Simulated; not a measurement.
## InBi, settings compared

Input:

```yaml
crystal:
  lattice:
    - [3.700056, 0.0, 0.0]
    - [-1.850028, 3.20435, 0.0]
    - [-1.850028, 1.068117, 4.546687]
  atoms:
    - { symbol: In, position: [0.5, 0.5, 0.5] }
    - { symbol: Bi, position: [0.0, 0.0, 0.0] }
  symmetry: { tolerance: 0.0003 }
kpoints:
  mp_grid: { grid: [6, 6, 6], shift: [0, 0, 0] }
magnetization:
  spin_polarized: false
scf:
  occupations: { method: fermi_dirac }
hamiltonian:
  pseudopotentials: { kind: paw }
  xc: r2scan
basis:
  ecutwfc: 500
output:
  forces: true
  stress: true
  eigenvalues: true
```

Launch command:

```bash
dft run input.yaml --threads 1 --pin off --max-ram 2560MiB --backend cpu --events-out ev --progress --plain --runs-dir out
```

Origin of the cell: a known structure type with other elements, at an estimated volume, so it need not be a known compound.

The smearing width isn't typed, so it takes its default of 0.1 eV.

Output of this run (shortened):

```
Warning: crystal.lattice misses the space group found at crystal.symmetry.tolerance 3.0e-4 in a digit that the deck types, which is why this is a warning: making the lattice exact moves one o […]
Pseudopotentials: kind: paw
Pseudopotential: In, paw, valence charge 13, recommended cutoff 500 eV (meta_gga), In.paw
Pseudopotential: Bi, paw, valence charge 15, recommended cutoff 500 eV (meta_gga), Bi.paw
Functional definition: r2SCAN
  exchange = r2scan_x(k0 = k0, k1 = k1, a1 = a1)
  correlation = r2scan_c
Crystal: 2 atoms, lattice volume = 53.907 Å³
Basis set: ecut = 500 eV, 1373 PW (Γ), exchange–correlation on 108×108×160 points (64 copies of the dense FFT grid, shifted against one another)
Bands: 18, of which v1, the nominal top of the filled ones, is band 14 counted from 1 (13 counted from 0)
Symmetry: 12 space group operations
[… 8 lines left out …]
Initial density: superposition of atomic densities (neutral atoms: chi_scale 0, normalization atom), corrected by the library's trained network
Functional: x = r2scan, c = r2scan; τ floored in thin density (d = 2e-4 eV/Å³)
SCF iter   1: F=—  HF=-18022.413389 eV  Δρ=6.36e-3  dr2=2.16e-2  dr2_τ=2.17e-3
SCF iter   2: F=—  HF=-18022.427155 eV  Δρ=3.30e-3  dr2=9.17e-3  dr2_τ=1.05e-4  defer=2
SCF iter   3: F=—  HF=-18022.426525 eV  Δρ=7.61e-4  dr2=1.02e-3  dr2_τ=1.31e-5  defer=2
SCF iter   4: F=—  HF=-18022.426647 eV  Δρ=2.84e-4  dr2=8.59e-5  dr2_τ=7.88e-7  defer=2
SCF iter   5: F=—  HF=-18022.426692 eV  Δρ=6.03e-5  dr2=2.63e-6  dr2_τ=4.54e-8  defer=2
SCF iter   6: F=—  HF=-18022.426694 eV  Δρ=2.03e-5  dr2=2.44e-7  dr2_τ=2.35e-9  defer=2
SCF iter   7: F=-18022.426695 eV  HF=-18022.426695 eV  Δρ=5.46e-6  dr2=2.94e-8  dr2_τ=2.46e-10
SCF 1 converged in 7 iterations: F = -18022.426695 eV  dr2 = 2.94e-8
SCF converged after 7 iterations
Free energy (F): -18022.426695 eV
Harris-Foulkes:  -18022.426695 eV  (|F-HF|=1.41e-8)
Internal energy: -18022.381006 eV  (E = F + TS)
E sigma→0 (E₀):  -18022.403850 eV
Entropy (-TS):   -0.045688 eV (-22.844 meV/atom)
Fermi energy:    11.973214 eV
--- Per-component energies (eV) ---
  E_band       = -99.160043
  E_kinetic    = 545.630271
  E_local      = -2433.596551  (includes V_loc(G=0)·N_el)
  E_nonlocal   = 927.743593
  E_hartree    = 856.163589
  E_xc         = -343.553914
  E_vxc        = -265.791195  (∫ρ·V_xc dr)
  E_paw        = -14870.303341  (= ΣΔE_a)
  E_vpaw       = -603.991687  (= ΣTr[D̂ρ^β])
  E_aug_tail   = -0.000253  (compensation charges beyond the density's cutoff)
  E_vtau       = 18.517961  (kinetic-family band-sum trace: ∫τ·v_τ [+ j·A + Jᵃ·Aᵃ] dr)
  E_ewald      = -2706.305493
  E_core_change = 1.841093  (= ΣΔE_core)
  E_smearing   = -0.045688  (= −TS)
  Σ components = -18022.426695   (vs F -18022.426695, Δ=0.00e0)
--- Forces (eV/Å), atoms counted from 1 ---
  atom   1  In     0.000000     0.000000     0.000000
  atom   2  Bi    -0.000000     0.000000     0.000000
  max |Σ_I F_I| component: 0.0 eV/Å
--- Stress (GPa, compression-positive) ---
        7.406388       0.000000       0.000000
        0.000000       7.406388      -0.000000
        0.000000      -0.000000       7.017785
  P = ⅓ Tr σ = 7.2769 GPa (72.769 kbar)
```

The same input was run again with these changes:

1. `hamiltonian.xc` r2scan → rpbe
2. `basis.ecutwfc` 500 → "58.8 Ry"; `scf.algorithm` default → density_mixing; `kpoints.mp_grid.grid` [6, 6, 6] → [4, 4, 4]
3. `accuracy` default → medium

```csv
run,end,SCF iterations,P (GPa),max force component (eV/Å),moment (μB),ΔE(σ→0) (meV/atom)
base,converged,7,7.28,0.000,–,0
1,converged,6,10.12,0.000,–,–
2,converged,7,6.82,0.000,–,-51.10
3,converged,7,7.28,0.000,–,0.00
```

Energies are compared only where functional, datasets, charge and starting cell are the same.

Not properties of the system: run 2 (too coarse or loose: `kpoints.mp_grid.grid` = [4, 4, 4]).

Caveats of the base run: no spin-orbit coupling, though heavy elements are present; the k mesh is coarse if the cell is a metal.

Run 1: forces of this functional can be a tenth off on datasets made under PBE.

The base run took 4.7 s on 1 thread of Arm Neoverse V2 (shared host), peak memory 0.46 GiB, from the program's own first density.
